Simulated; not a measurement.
Input

```yaml
crystal:
  lattice:
    - [0.0, 3.2840539893, 3.2840539893]
    - [3.2840539893, 0.0, 3.2840539893]
    - [3.2840539893, 3.2840539893, 0.0]
  atoms:
    - { symbol: Sn, position: [0.5, 0.5, 0.5] }
    - { symbol: Sn, position: [0.75, 0.75, 0.75] }
hamiltonian:
  xc: r2scan
  pseudopotentials:
    kind: paw
    paw:
      Sn: "pseudopotentials/Sn.paw"
basis:
  ecutwfc: 500
  fft_grid_basis: typed
kpoints:
  mp_grid: { grid: [3, 3, 3], shift: [0, 0, 0] }
magnetization:
  spin_polarized: false
scf:
  occupations: { method: fermi_dirac, width: 0.1 }
  lower_state_search: "off"
output:
  stress: true
```

and its output:

```
Engine: dft, aarch64-unknown-linux-gnu
Pseudopotentials: kind: paw
Pseudopotential: Sn, paw, valence charge 14, recommended cutoff 500 eV (meta_gga) 
Functional definition: r2SCAN
  parameter k0 = 0.174
  parameter k1 = 0.065
  parameter a1 = 4.9479
  exchange = r2scan_x(k0 = k0, k1 = k1, a1 = a1)
  correlation = r2scan_c
Crystal: 2 atoms, lattice volume = 70.837 Å³
Basis set: ecut = 500 eV, 1807 PW (Γ), exchange–correlation on 144×144×144 points (64 copies of the dense FFT grid, shifted against one another)
Bands: 18, of which v1, the nominal top of the filled ones, is band 14 counted from 1 (13 counted from 0)
Symmetry: 48 space group operations
Space group: Fd-3m (ITA 227), of the structure as read, at distance tolerance 4.1e-5 Å
k-points: 4 of 27
Non-local potential: Sn, projectors of the file, l = 0: 2, l = 1: 2, l = 2: 2, l = 3: 2
PAW form: soft (Blöchl's): semilocal exchange-correlation on the pseudo side does not see the compensation charge
PAW frozen core: Sn, regenerated for the run's functional (the file was generated under x = pbe(κ = 0.804, μ = 0.2195149727645171), c = pbe(β = 0.06672455060314922))
PAW one-centre angular grid: Sn, 590 points (default); XC on 249 of its mesh's 2787 points in the sphere
Initial density: superposition of atomic densities (neutral atoms: chi_scale 0, normalization atom), corrected by the library's trained network
Initial wavefunctions: pseudopotential atomic-orbital guess
Functional: x = r2scan, c = r2scan; τ floored in thin density (d = 2e-4 eV/Å³)
SCF iter   1: F=-12076.729445 eV  HF=-12076.720039 eV  |F-HF|=9.41e-3  |Δ(HF+E_count)|=         —  Δρ=5.45e-3  dr2=1.25e-2  dr2_τ=5.39e-3  ethr=1.77e-3  ⟨swp⟩=6.2  Hψ=414  notcnv=0
SCF iter   2: F=-12076.730867 eV  HF=-12076.730454 eV  |F-HF|=4.13e-4  |Δ(HF+E_count)|=   1.04e-2  Δρ=2.07e-3  dr2=1.73e-3  dr2_τ=2.92e-5  ethr=4.45e-5  ⟨swp⟩=2.2  Hψ=185  notcnv=0
SCF iter   3: F=-12076.730922 eV  HF=-12076.730967 eV  |F-HF|=4.49e-5  |Δ(HF+E_count)|=   5.13e-4  Δρ=7.84e-4  dr2=2.14e-4  dr2_τ=9.82e-6  ethr=6.19e-6  ⟨swp⟩=2.0  Hψ=145  notcnv=0
SCF iter   4: F=-12076.730965 eV  HF=-12076.730967 eV  |F-HF|=2.15e-6  |Δ(HF+E_count)|=   1.53e-7  Δρ=9.41e-5  dr2=3.34e-6  dr2_τ=6.10e-8  ethr=7.63e-7  ⟨swp⟩=3.0  Hψ=147  notcnv=0
SCF iter   5: F=-12076.730960 eV  HF=-12076.730961 eV  |F-HF|=5.40e-7  |Δ(HF+E_count)|=   6.28e-6  Δρ=2.96e-5  dr2=5.44e-7  dr2_τ=7.89e-9  ethr=1.19e-8  ⟨swp⟩=2.0  Hψ=131  notcnv=0
SCF iter   6: F=-12076.730961 eV  HF=-12076.730961 eV  |F-HF|=4.76e-8  |Δ(HF+E_count)|=   2.36e-7  Δρ=8.93e-6  dr2=4.91e-8  dr2_τ=1.06e-10  ethr=3.57e-10  ⟨swp⟩=4.8  Hψ=267  notcnv=0
SCF 1 converged in 6 iterations: F = -12076.730961 eV  dr2 = 4.91e-8
SCF converged after 6 iterations
Free energy (F): -12076.730961 eV
Harris-Foulkes:  -12076.730961 eV  (|F-HF|=4.76e-8)
Internal energy: -12076.698400 eV  (E = F + TS)
E sigma→0 (E₀):  -12076.714680 eV
Entropy (-TS):   -0.032560 eV (-16.280 meV/atom)
Fermi energy:    7.355767 eV
--- Per-component energies (eV) ---
  E_band       = -274.639878
  E_kinetic    = 374.604056
  E_local      = -2349.671335  (includes V_loc(G=0)·N_el)
  E_nonlocal   = -64.750823
  E_hartree    = 1346.863777
  E_xc         = -747.872064
  E_vxc        = -207.422737  (∫ρ·V_xc dr)
  E_paw        = -8322.623626  (= ΣΔE_a)
  E_vpaw       = -734.444303  (= ΣTr[D̂ρ^β])
  E_aug_tail   = -0.000001  (compensation charges beyond the density's cutoff)
  E_vtau       = 13.307373  (kinetic-family band-sum trace: ∫τ·v_τ [+ j·A + Jᵃ·Aᵃ] dr)
  E_ewald      = -2314.719024
  E_core_change = 1.470640  (= ΣΔE_core)
  E_smearing   = -0.032560  (= −TS)
  E_closure    = 0.000000  (closes the sum)
  Σ components = -12076.730961   (vs F -12076.730961, Δ=0.00e0)
--- Stress (GPa, compression-positive) ---
        1.736473       0.000000      -0.000000
        0.000000       1.736473       0.000000
        0.000000      -0.000000       1.736473
  P = ⅓ Tr σ = 1.7365 GPa (17.365 kbar)
```

Command:

```sh
dft run input.yaml --threads 2 --pin off --max-ram 5120MiB --backend cpu --events-out ev --progress --plain --runs-dir out
```

On 2 threads of Arm Neoverse V1 (shared host) this took about 1.4 s of wall time and 2.5 s of CPU time, with 0.48 GiB at the peak.
